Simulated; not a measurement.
# Li2Ca: a short molecular-dynamics run

What does Li2Ca do over 40 steps of 1 fs at constant energy, with velocities drawn for 900 K? The cell is a distorted structure of 6 atoms, taken as it stands, without a relaxation.

Method: DFT PBE, plane waves, PAW, scalar-relativistic, no spin polarisation.

## 1. The starting structure

The cell holds 6 atoms (Ca2Li4): a = 6.314 Å, b = 6.133 Å, c = 6.373 Å, α = 57.15°, β = 58.51°, γ = 58.13°.

Coordinates:

```xyz
6
Lattice="0.0895 4.4966 4.4316 4.3768 0.2315 4.2896 4.5173 4.4951 0.0910" Properties=species:S:1:pos:R:3 pbc="T T T"
Li    5.4061    5.8034    5.5589
Li    5.6369    3.5592    3.5655
Li    3.2634    3.4467    5.6837
Li    3.4496    5.5565    3.3600
Ca    4.2804    0.4122    4.2659
Ca    2.3138    2.3453    2.2428
```

## 2. The run

input.yaml reads:

```yaml
crystal:
  lattice:
    - [0.089463, 4.496618, 4.431623]
    - [4.376758, 0.231508, 4.289578]
    - [4.517256, 4.49507, 0.09101]
  atoms:
    - { symbol: Li, position: [0.659365, 0.601974, 0.60046] }
    - { symbol: Li, position: [0.152836, 0.660471, 0.604893] }
    - { symbol: Li, position: [0.652544, 0.649136, 0.08057] }
    - { symbol: Li, position: [0.611448, 0.138493, 0.617346] }
    - { symbol: Ca, position: [0.029146, 0.964086, 0.012883] }
    - { symbol: Ca, position: [0.251098, 0.257974, 0.257285] }
kpoints:
  mp_grid: { grid: [3, 3, 3] }
magnetization:
  spin_polarized: false
scf:
  occupations: { method: gaussian, width: 0.1 }
hamiltonian:
  pseudopotentials: { kind: paw }
  xc: pbe
basis:
  ecutwfc: 420
md:
  timestep: 1.0
  n_steps: 40
  ensemble: nve
  temperature: 900.0
  initial_velocities: maxwell_boltzmann
  seed: 868297
```

Run with:

```console
dft run input.yaml --threads 2 --pin off --max-ram 2560MiB --backend cpu --events-out ev --progress --plain --runs-dir out
```

**Question.** What will these runs give? Wanted: temperature, first and last step; temperature, second half; potential energy, second half; largest change of the total energy; mean square displacement, second half.

The runs gave:

| quantity | value |
| --- | --- |
| length | 40 steps of 1 fs |
| temperature, first and last step | 900 and 346 K |
| temperature, second half | mean 374 K, from 323 to 505 K |
| potential energy, second half | +57 meV/atom from the start |
| largest change of the total energy | 0.03 meV/atom |
| mean square displacement, second half | Li 0.201, Ca 0.009 Å² |

**Reading.** The temperature starts at 900 K and averages 374 K in the second half, where it ranges from 323 to 505 K. The total energy strays from its start by at most 0.03 meV/atom, under 0.1 % of the mean kinetic energy, which is good for a step of 1 fs. The farthest move is 0.63 Å, against a mean nearest distance of 3.0 Å at the start: no atom has changed site so far. A run of 40 fs with 6 atoms shows the motion but fixes no equilibrium value.

The run behind this (6 atoms in its input) took 1.7 min on 2 threads of Arm Neoverse N1, with a peak memory of 0.47 GiB. The host was shared with other jobs. The program was a development build.
